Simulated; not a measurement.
**Sn5Ge: how the settings move a single-point run**

How sensitive is a single-point run of Sn5Ge to its settings? A reference run comes first, then five runs with altered input. The cell is built on a prototype (ordering on diamond) and needn't be the phase found in nature.

Program: an electronic-structure code. Level of theory: reference: DFT, PBE, plane waves, PAW. These are calculated values, not measurements.

2 further runs of the same task are left out: 2 that didn't finish.

## (1) The starting structure

The structure is trigonal, space group P3m1 (No. 156). The conventional cell has a = 4.552 Å, b = 4.552 Å, c = 11.108 Å, α = 90.00°, β = 90.00°, γ = 120.00°. Around Ge (site symmetry 3m) lie 4 Sn at 2.66 to 2.74 Å. Around Sn (site symmetry 3m) lie 4 Sn at 2.81 to 2.84 Å. Around Sn (site symmetry 3m) lie 4 Sn at 2.81 to 2.83 Å. Sn (site symmetry 3m) has 3 Ge at 2.74 Å and 1 Sn at 2.84 Å as nearest neighbours. Around Sn (site symmetry 3m) lie 1 Ge at 2.66 Å and 3 Sn at 2.81 Å.

Coordinates:

```
CELL_PARAMETERS angstrom
4.55191 0.00000 0.00000
-2.27596 3.94207 0.00000
0.00000 0.00000 11.10843
ATOMIC_POSITIONS crystal
Ge 0.00000 0.00000 0.99911
Sn 0.66667 0.33333 0.67272
Sn 0.33333 0.66667 0.32808
Sn 0.66667 0.33333 0.92883
Sn 0.33333 0.66667 0.58288
Sn 0.00000 0.00000 0.23839
```

## (2) The reference run

File input.yaml:

```yaml
crystal:
  lattice:
    - [4.5519137648, 0.0, 0.0]
    - [-2.2759568824, 3.9420729561, 0.0]
    - [0.0, 0.0, 11.108431662]
  atoms:
    - { symbol: Ge, position: [0.0, 0.0, -0.0008948989] }
    - { symbol: Sn, position: [0.6666666667, 0.3333333333, 0.6727183715] }
    - { symbol: Sn, position: [0.3333333333, 0.6666666667, 0.3280768598] }
    - { symbol: Sn, position: [0.6666666667, 0.3333333333, 0.9288297054] }
    - { symbol: Sn, position: [0.3333333333, 0.6666666667, 0.5828803769] }
    - { symbol: Sn, position: [0.0, 0.0, 0.2383895853] }
kpoints:
  mp_grid: { grid: [6, 6, 2] }
hamiltonian:
  xc: pbe
scf:
  occupations: { method: fermi_dirac, width: 0.02 }
  n_extra_bands: 5
output:
  forces: true
  stress: true
  eigenvalues: true
```

The run is started by

```bash
> dft run input.yaml --threads 4 --pin off --max-ram 4608MiB --backend cpu --events-out ev --progress --plain --runs-dir out
```

The main lines of its log:

```text
[...]
Basis set: ecut = 420 eV, 3883 PW (Γ), exchange–correlation on 64×64×150 points (8 copies of the dense FFT grid, shifted against one another)
[...]
k-points: 14 of 72 (time reversal used)
[...]
SCF iter   1: F=—  HF=-34415.801527 eV  |F-HF|=—  |Δ(HF+E_count)|=         —  Δρ=1.10e-3  dr2=2.36e-2  ethr=1.77e-3  ⟨swp⟩=7.2  Hψ=2868  notcnv=0
preconditioner: auto → LDOS  [insulator: Δε(μ)=0.123 eV  Ē_g=18.924 eV  σ=0.020 eV  W_gap=0.66  n_scr=50 (ndim 8)  ℏωp=24.1 eV  f_vac=0.100  D(μ)=0.95/eV (n_scr^D=2)  ε∞_Penn≈2.6  β→1.0]
SCF iter   2: F=—  HF=-34415.799558 eV  |F-HF|=—  |Δ(HF+E_count)|=   1.97e-3  Δρ=8.55e-4  dr2=1.18e-2  ethr=2.80e-5  ⟨swp⟩=4.1  Hψ=1482  notcnv=0  defer=10
[...]
SCF iter   6: F=—  HF=-34415.797709 eV  |F-HF|=—  |Δ(HF+E_count)|=   9.15e-7  Δρ=6.22e-6  dr2=1.83e-7  ethr=1.19e-10  ⟨swp⟩=11.0  Hψ=3208  notcnv=0
SCF iter   7: F=-34415.797709 eV  HF=-34415.797709 eV  |F-HF|=8.75e-9  |Δ(HF+E_count)|=   3.59e-8  Δρ=1.51e-6  dr2=6.52e-9  ethr=1.19e-10  ⟨swp⟩=5.0  Hψ=2235  notcnv=0
[...]
SCF converged after 7 iterations
Free energy (F): -34415.797709 eV
[...]
E sigma→0 (E₀):  -34415.797081 eV
[...]
Fermi energy:    7.427433 eV
[...]
  P = ⅓ Tr σ = 1.7009 GPa (17.009 kbar)
[...]
```

Wall time 6 s (4 threads of Arm Neoverse N1, shared host); peak memory 0.55 GiB.

## (3) Changing settings: ecutwfc 900

input.yaml, as its differences from that of step 2:

```diff
@@ -23 +23,3 @@
   eigenvalues: true
+basis:
+  ecutwfc: 900
```

The run is started by

```bash
> dft run input.yaml --threads 4 --pin off --max-ram 4608MiB --backend cpu --events-out ev --progress --plain --runs-dir out
```

The log of the run, cut to the lines that bear on the results:

```text
Warning: RAYON_NUM_THREADS=4 ignored (pool sized by the plan → 4); use --threads N
scf.n_extra_bands = 5 over 42 filled bands (N_el = 84.0): the run solves 47 bands
[...]
Pseudopotentials: kind: paw
Pseudopotential: Ge, paw, valence charge 14, recommended cutoff 420 eV (normal), Ge.paw
Pseudopotential: Sn, paw, valence charge 14, recommended cutoff 420 eV (normal), Sn.paw
Functional definition: PBE
[...]
Crystal: 6 atoms, lattice volume = 199.329 Å³
Basis set: ecut = 900 eV, 12151 PW (Γ), exchange–correlation on 90×90×240 points (8 copies of the dense FFT grid, shifted against one another)
Bands: 47, of which v1, the nominal top of the filled ones, is band 42 counted from 1 (41 counted from 0)
Symmetry: 6 space group operations
Space group: P3m1 (ITA 156), of the structure as read, at distance tolerance 5.8e-5 Å
k-points: 14 of 72 (time reversal used)
[...]
SCF iter   1: F=—  HF=-34415.808395 eV  |F-HF|=—  |Δ(HF+E_count)|=         —  Δρ=1.10e-3  dr2=2.36e-2  ethr=1.77e-3  ⟨swp⟩=7.9  Hψ=2997  notcnv=0
[...]
SCF iter   7: F=-34415.803950 eV  HF=-34415.803950 eV  |F-HF|=1.03e-8  |Δ(HF+E_count)|=   4.12e-8  Δρ=1.54e-6  dr2=6.38e-9  ethr=1.19e-10  ⟨swp⟩=5.0  Hψ=2432  notcnv=0
[...]
SCF converged after 7 iterations
Free energy (F): -34415.803950 eV
[...]
E sigma→0 (E₀):  -34415.803321 eV
Entropy (-TS):   -0.001257 eV (-0.209 meV/atom)
Fermi energy:    7.427258 eV
[...]
--- Forces (eV/Å), atoms counted from 1 ---
  atom   1  Ge     0.00000000    -0.00000000    -0.07657495
  atom   2  Sn     0.00000000    -0.00000000    -0.00100803
  atom   3  Sn     0.00000000    -0.00000000     0.00359549
  atom   4  Sn     0.00000000     0.00000000     0.04552747
  atom   5  Sn    -0.00000000     0.00000000     0.00092665
  atom   6  Sn     0.00000000     0.00000000     0.02752532
[...]
--- Stress (GPa, compression-positive) ---
        1.675268       0.000000      -0.000000
        0.000000       1.675268      -0.000000
       -0.000000      -0.000000       1.731476
  P = ⅓ Tr σ = 1.6940 GPa (16.940 kbar)
--- Band table (eV; the first three rows and the last of 14) ---
[...]
```

Wall time 17 s (4 threads of Arm Neoverse N1, shared host); peak memory 1.1 GiB.

Changing the cutoff moves the energy by -1.0 meV/atom. More plane waves (900 against 420 eV) lower the energy, so the reference carries about that much basis error. Cost: 17 s against 6 s.

## (4) Changed: pseudopotentials.kind nc

input.yaml, as its differences from that of step 2:

```diff
@@ -16,2 +16,3 @@
   xc: pbe
+  pseudopotentials: { kind: nc }
 scf:
```

The run is started by

```bash
> dft run input.yaml --threads 4 --pin off --max-ram 4608MiB --backend cpu --events-out ev --progress --plain --runs-dir out
```

The log of the run, cut to the lines that bear on the results:

```text
Warning: RAYON_NUM_THREADS=4 ignored (pool sized by the plan → 4); use --threads N
scf.n_extra_bands = 5 over 42 filled bands (N_el = 84.0): the run solves 47 bands
[...]
Pseudopotentials: kind: nc
Pseudopotential: Ge, nc, valence charge 14, recommended cutoff 1061.244064 eV (normal), Ge.nc.paw
Pseudopotential: Sn, nc, valence charge 14, recommended cutoff 979.609905 eV (normal), Sn.nc.paw
[... 1 set-up line as earlier in the session ...]
[...]
Crystal: 6 atoms, lattice volume = 199.329 Å³
Basis set: ecut = 1061.244064 eV, 15647 PW (Γ), exchange–correlation on 100×100×240 points (8 copies of the dense FFT grid, shifted against one another)
Bands: 47, of which v1, the nominal top of the filled ones, is band 42 counted from 1 (41 counted from 0)
[... 2 set-up lines as earlier in the session ...]
k-points: 14 of 72 (time reversal used)
[...]
SCF iter   9: F=-13470.112429 eV  HF=-13470.112429 eV  |F-HF|=1.92e-7  |Δ(HF+E_count)|=   1.45e-6  Δρ=6.93e-6  dr2=6.96e-8  ethr=1.19e-10  ⟨swp⟩=18.6  Hψ=5375  notcnv=0
[...]
SCF converged after 9 iterations
Free energy (F): -13470.112429 eV
[...]
E sigma→0 (E₀):  -13470.111795 eV
Entropy (-TS):   -0.001268 eV (-0.211 meV/atom)
Fermi energy:    7.664746 eV
[...]
--- Forces (eV/Å), atoms counted from 1 ---
  atom   1  Ge     0.00000000    -0.00000000    -0.07844705
  atom   2  Sn     0.00000000    -0.00000000    -0.00031350
  atom   3  Sn     0.00000000    -0.00000000     0.00402874
  atom   4  Sn     0.00000000     0.00000000     0.04585221
  atom   5  Sn    -0.00000000     0.00000000     0.00053340
  atom   6  Sn     0.00000000     0.00000000     0.02835944
[...]
--- Stress (GPa, compression-positive) ---
        1.705698       0.000000      -0.000000
        0.000000       1.705698      -0.000000
       -0.000000      -0.000000       1.765737
  P = ⅓ Tr σ = 1.7257 GPa (17.257 kbar)
--- Band table (eV; the first three rows and the last of 14) ---
[...]
```

Wall time 36 s (4 threads of Arm Neoverse N1, shared host); peak memory 1.2 GiB.

Total energies don't compare across a change of potentials; pressure, gap, moments and forces, where computed, barely move. The two sets of potentials agree on what can be compared. Cost: 9 SCF cycles against 7, 36 s against 6 s.

## (5) Changed: mp_grid.grid [2, 2, 2]

input.yaml, as its differences from that of step 2:

```diff
@@ -13,3 +13,3 @@
 kpoints:
-  mp_grid: { grid: [6, 6, 2] }
+  mp_grid: { grid: [2, 2, 2] }
 hamiltonian:
```

The run is started by

```bash
> dft run input.yaml --threads 4 --pin off --max-ram 4608MiB --backend cpu --events-out ev --progress --plain --runs-dir out
```

The log of the run, cut to the lines that bear on the results:

```text
Warning: RAYON_NUM_THREADS=4 ignored (pool sized by the plan → 4); use --threads N
scf.n_extra_bands = 5 over 42 filled bands (N_el = 84.0): the run solves 47 bands
[...]
[... 4 set-up lines as earlier in the session ...]
[...]
Crystal: 6 atoms, lattice volume = 199.329 Å³
Basis set: ecut = 420 eV, 3883 PW (Γ), exchange–correlation on 64×64×150 points (8 copies of the dense FFT grid, shifted against one another)
Bands: 47, of which v1, the nominal top of the filled ones, is band 42 counted from 1 (41 counted from 0)
[... 2 set-up lines as earlier in the session ...]
k-points: 4 of 8
[...]
SCF iter   1: F=—  HF=-34412.789977 eV  |F-HF|=—  |Δ(HF+E_count)|=         —  Δρ=6.81e-3  dr2=4.07e-1  ethr=1.77e-3  ⟨swp⟩=6.8  Hψ=800  notcnv=0
[...]
SCF iter  10: F=-34412.734231 eV  HF=-34412.734231 eV  |F-HF|=1.29e-8  |Δ(HF+E_count)|=   1.58e-7  Δρ=3.81e-6  dr2=4.59e-8  ethr=1.19e-10  ⟨swp⟩=9.2  Hψ=807  notcnv=0
[...]
SCF converged after 10 iterations
Free energy (F): -34412.734231 eV
[...]
E sigma→0 (E₀):  -34412.729140 eV
Entropy (-TS):   -0.010181 eV (-1.697 meV/atom)
Fermi energy:    7.545812 eV
[...]
--- Forces (eV/Å), atoms counted from 1 ---
  atom   1  Ge    -0.00000000    -0.00000000    -0.48529302
  atom   2  Sn     0.00000000    -0.00000000     0.31290361
  atom   3  Sn     0.00000000    -0.00000000     0.32353709
  atom   4  Sn     0.00000000     0.00000000     0.58650874
  atom   5  Sn    -0.00000000     0.00000000    -0.32287581
  atom   6  Sn    -0.00000000     0.00000000    -0.41480270
[...]
--- Stress (GPa, compression-positive) ---
        7.418392       0.000000      -0.000000
        0.000000       7.418392      -0.000000
       -0.000000      -0.000000       0.413881
  P = ⅓ Tr σ = 5.0836 GPa (50.836 kbar)
--- Band table (eV) ---
[...]
```

It took 1.9 s on 4 threads of Arm Neoverse N1, shared host; peak memory 0.48 GiB.

Changing the k-point mesh moves the energy by +510.6 meV/atom, and the pressure goes from 1.7 to 5.1 GPa and the largest force goes from 0.08 to 0.59 eV/Å. Sampling errors of the energy have no fixed sign. Cost: 10 SCF cycles against 7, 1.9 s against 6 s.

## (6) Variant: occupations.method gaussian, occupations.width 0.001

input.yaml, as its differences from that of step 2:

```diff
@@ -17,3 +17,3 @@
 scf:
-  occupations: { method: fermi_dirac, width: 0.02 }
+  occupations: { method: gaussian, width: 0.001 }
   n_extra_bands: 5
```

The run is started by

```bash
> dft run input.yaml --threads 4 --pin off --max-ram 4608MiB --backend cpu --events-out ev --progress --plain --runs-dir out
```

The log of the run, cut to the lines that bear on the results:

```text
Warning: RAYON_NUM_THREADS=4 ignored (pool sized by the plan → 4); use --threads N
scf.n_extra_bands = 5 over 42 filled bands (N_el = 84.0): the run solves 47 bands
[...]
[... 4 set-up lines as earlier in the session ...]
[...]
Crystal: 6 atoms, lattice volume = 199.329 Å³
Basis set: ecut = 420 eV, 3883 PW (Γ), exchange–correlation on 64×64×150 points (8 copies of the dense FFT grid, shifted against one another)
Bands: 47, of which v1, the nominal top of the filled ones, is band 42 counted from 1 (41 counted from 0)
[... 2 set-up lines as earlier in the session ...]
k-points: 14 of 72 (time reversal used)
[...]
SCF iter  18: F=-34415.796629 eV  HF=-34415.796629 eV  |F-HF|=5.37e-9  |Δ(HF+E_count)|=   2.31e-7  Δρ=2.35e-6  dr2=6.88e-8  ethr=1.19e-10  ⟨swp⟩=10.1  Hψ=2522  notcnv=0
[...]
SCF converged after 18 iterations
Free energy (F): -34415.796629 eV
[...]
E sigma→0 (E₀):  -34415.796618 eV
Entropy (-TS):   -0.000021 eV (-0.004 meV/atom)
Fermi energy:    7.438947 eV
[...]
--- Forces (eV/Å), atoms counted from 1 ---
  atom   1  Ge     0.00000000    -0.00000000    -0.07634639
  atom   2  Sn     0.00000000    -0.00000000    -0.00185803
  atom   3  Sn     0.00000000    -0.00000000     0.00106364
  atom   4  Sn     0.00000000     0.00000000     0.04539486
  atom   5  Sn     0.00000000     0.00000000     0.00252599
  atom   6  Sn     0.00000000     0.00000000     0.02919938
[...]
--- Stress (GPa, compression-positive) ---
        1.681686       0.000000      -0.000000
        0.000000       1.681686      -0.000000
       -0.000000      -0.000000       1.729238
  P = ⅓ Tr σ = 1.6975 GPa (16.975 kbar)
--- Band table (eV; the first three rows and the last of 14) ---
[...]
```

Run time: 9.7 s. Hardware: 4 threads of Arm Neoverse N1, shared host; peak memory 0.55 GiB.

Changing the smearing hardly moves the energy: +0.1 meV/atom. Cost: 18 SCF cycles against 7, 9.7 s against 6 s.

## (7) Changed: ecutwfc 350

input.yaml, as its differences from that of step 2:

```diff
@@ -23 +23,3 @@
   eigenvalues: true
+basis:
+  ecutwfc: 350
```

The run is started by

```bash
> dft run input.yaml --threads 4 --pin off --max-ram 4608MiB --backend cpu --events-out ev --progress --plain --runs-dir out
```

The log of the run, cut to the lines that bear on the results:

```text
Warning: basis.ecutwfc = 350 eV is below the records' recommended 420 eV, and the density's cutoff is lower with it unless basis.ecutrho_ratio is high enough to keep the records' density cutoff: compare with a run at a higher cutoff
Warning: RAYON_NUM_THREADS=4 ignored (pool sized by the plan → 4); use --threads N
scf.n_extra_bands = 5 over 42 filled bands (N_el = 84.0): the run solves 47 bands
[...]
[... 4 set-up lines as earlier in the session ...]
[...]
Crystal: 6 atoms, lattice volume = 199.329 Å³
Basis set: ecut = 350 eV, 2919 PW (Γ), exchange–correlation on 60×60×144 points (8 copies of the dense FFT grid, shifted against one another)
Bands: 47, of which v1, the nominal top of the filled ones, is band 42 counted from 1 (41 counted from 0)
[... 1 set-up line as earlier in the session ...]
[...]
k-points: 14 of 72 (time reversal used)
[...]
SCF iter   1: F=—  HF=-34415.781860 eV  |F-HF|=—  |Δ(HF+E_count)|=         —  Δρ=1.12e-3  dr2=2.36e-2  ethr=1.77e-3  ⟨swp⟩=6.8  Hψ=2801  notcnv=0
[...]
SCF iter   7: F=-34415.777979 eV  HF=-34415.777979 eV  |F-HF|=9.74e-9  |Δ(HF+E_count)|=   8.47e-8  Δρ=1.56e-6  dr2=6.54e-9  ethr=1.19e-10  ⟨swp⟩=5.0  Hψ=2297  notcnv=0
[...]
SCF converged after 7 iterations
Free energy (F): -34415.777979 eV
[...]
E sigma→0 (E₀):  -34415.777352 eV
Entropy (-TS):   -0.001255 eV (-0.209 meV/atom)
Fermi energy:    7.428185 eV
[...]
--- Forces (eV/Å), atoms counted from 1 ---
  atom   1  Ge     0.00000000    -0.00000000    -0.07791652
  atom   2  Sn    -0.00000000    -0.00000000     0.00017707
  atom   3  Sn     0.00000000    -0.00000000     0.00320232
  atom   4  Sn     0.00000000     0.00000000     0.04605491
  atom   5  Sn     0.00000000     0.00000000     0.00071888
  atom   6  Sn     0.00000000     0.00000000     0.02775465
[...]
--- Stress (GPa, compression-positive) ---
        1.699075       0.000000      -0.000000
        0.000000       1.699075      -0.000000
       -0.000000      -0.000000       1.759869
  P = ⅓ Tr σ = 1.7193 GPa (17.193 kbar)
--- Band table (eV; the first three rows and the last of 14) ---
[...]
```

It took 5.4 s on 4 threads of Arm Neoverse N1, shared host; peak memory 0.48 GiB.

Changing the cutoff moves the energy by +3.3 meV/atom. The lower cutoff gives the higher energy: the smaller basis describes the state less well. The log warns that the cutoff is under what these potentials recommend, so the shift is basis error.

## (8) Side by side

```tsv
run	ending	energy change	pressure (GPa)	gap (eV)	force (eV/Å)	cycles	time
reference	converged	0	1.7	0.00	0.08	7	6 s
1: ecutwfc 900	converged	-1.0 meV/atom	1.7	0.00	0.08	7	17 s
2: pseudopotentials.kind nc	converged	not comparable	1.7	0.00	0.08	9	36 s
3: mp_grid.grid [2, 2, 2]	converged	+510.6 meV/atom	5.1	0.00	0.59	10	1.9 s
4: occupations.method gaussian, occupations.width 0.001	converged	+0.1 meV/atom (σ→0)	1.7	0.00	0.08	18	9.7 s
5: ecutwfc 350	converged	+3.3 meV/atom	1.7	0.00	0.08	7	5.4 s
```

Residual by cycle in the longest SCF loop of each run; runs are numbered as in the table. The quantity is the density residual dr2, in eV.

```tsv
cycle	reference	run 1	run 2	run 3	run 4	run 5
1	0.0236	0.0236	1.21	0.407	0.0236	0.0236
3	8.4e-4	8.3e-4	0.202	0.057	0.0145	8.3e-4
4	8.4e-6	8.5e-6	0.00611	0.006	0.0098	8.7e-6
6	1.8e-7	1.8e-7	6.3e-5	1.5e-4	0.00129	1.4e-7
7	6.5e-9	6.4e-9	3.4e-5	2.5e-5	3.6e-4	6.5e-9
9	-	-	7.0e-8	1.9e-7	1.2e-4	-
10	-	-	-	4.6e-8	4.4e-5	-
12	-	-	-	-	5.1e-6	-
13	-	-	-	-	2.1e-6	-
15	-	-	-	-	7.3e-7	-
16	-	-	-	-	3.5e-7	-
18	-	-	-	-	6.9e-8	-
```

Run 5 ran under the cutoff that the potentials recommend, as the log warns, so basis error is mixed into its values. Of the variants the dearest is «pseudopotentials.kind nc» (36 s), the cheapest «mp_grid.grid [2, 2, 2]» (1.9 s), on a shared host.
